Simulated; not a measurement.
SrTe (CsCl type), relaxed with r2SCAN. It is cubic, Pm-3m (No. 221); a = 4.079 Å in the conventional setting, 33.93 Å³ an atom. Sr is surrounded by 8 Te at 3.53 Å; Te is surrounded by 8 Sr at 3.53 Å.

The axes x, y and z are those of this cell:
```yaml
crystal:
  lattice:
    - [4.07897, 0.00000, 0.00000]
    - [0.00000, 4.07897, 0.00000]
    - [0.00000, 0.00000, 4.07897]
  atoms:
    - { symbol: Sr, position: [0.00000, 0.00000, 0.00000] }
    - { symbol: Te, position: [0.50000, 0.50000, 0.50000] }
```

Unstrained: The PBE gap is direct at M: 0.472 eV. The r2SCAN gap is direct at M: 0.908 eV. HSE06 gives a direct gap of 1.082 eV at M. Meshes: PBE 6×6×6, r2SCAN 6×6×6, HSE06 4×4×4. Strains are changes of length per length, and xy shears are angles. After each strain the atoms were relaxed again with r2SCAN in this cell and within any symmetry left, so distortions that break it or need a larger cell weren't tested; points keep the names that they have in the unstrained zone. No spin polarisation and no zero-point or thermal motion; the cell was built from a prototype and may be hypothetical.

Q: Estimate what epitaxial -0.58 % in the xy plane, free normal strain +0.03 % does to the gap.

A: PBE: the gap goes from 0.472 to 0.427 eV (-0.046 eV). r2SCAN: the gap goes from 0.908 to 0.861 eV (-0.047 eV). HSE06: the gap goes from 1.082 to 1.037 eV (-0.045 eV). The r2SCAN energy rises by 0.8 meV an atom.

Q: Apply xy shear, engineering strain (angle) +2.3 %. How far does the gap move, against the unstrained cell?

A: PBE: the gap goes from 0.472 to 0.474 eV (+0.002 eV); the edges move from M to M → M [(0, 1/2, 1/2)]; least and direct gap lie within 0.04 eV, so its kind isn't settled. r2SCAN: the gap goes from 0.908 to 0.910 eV (+0.002 eV); the edges move from M to M → M [(0, 1/2, 1/2)]; least and direct gap lie within 0.04 eV, so its kind isn't settled. HSE06: the gap goes from 1.082 to 1.084 eV (+0.002 eV); the edges move from M to M → M [(0, 1/2, 1/2)]; least and direct gap lie within 0.04 eV, so its kind isn't settled. The r2SCAN energy rises by 0.2 meV an atom.

Spin-orbit coupling is left out, which matters wherever the heavy atoms make up the band edges.

The meshes of the hybrids are coarse, so their gaps aren't converged to the digits shown.

Timing: 12 timed runs behind this (inputs of 2 atoms) needed 1.9 s to 1.9 min of wall time each (median 6.8 s), on 2 to 4 threads of Arm Neoverse V1 (where recorded). Among them: PBE band structure, 1.9 s on 2 threads; PBE relaxation, 4.2 s on 2 threads; PBE single point (2 runs), 5 s each on 4 threads; r2SCAN relaxation, 5.1 s on 2 threads; r2SCAN single point (3 runs), 2.5 to 11 s each on 2 to 4 threads; HSE06 single point (3 runs), 27 s to 1.9 min each on 2 to 4 threads. Launch command of the longest: `dft run input.yaml --threads 4 --pin off --max-ram 3686MiB --backend cpu --events-out ev --progress --plain --runs-dir out`. This isn't a like-for-like benchmark. Some hosts were shared, so the times are rough. The program was a development build.
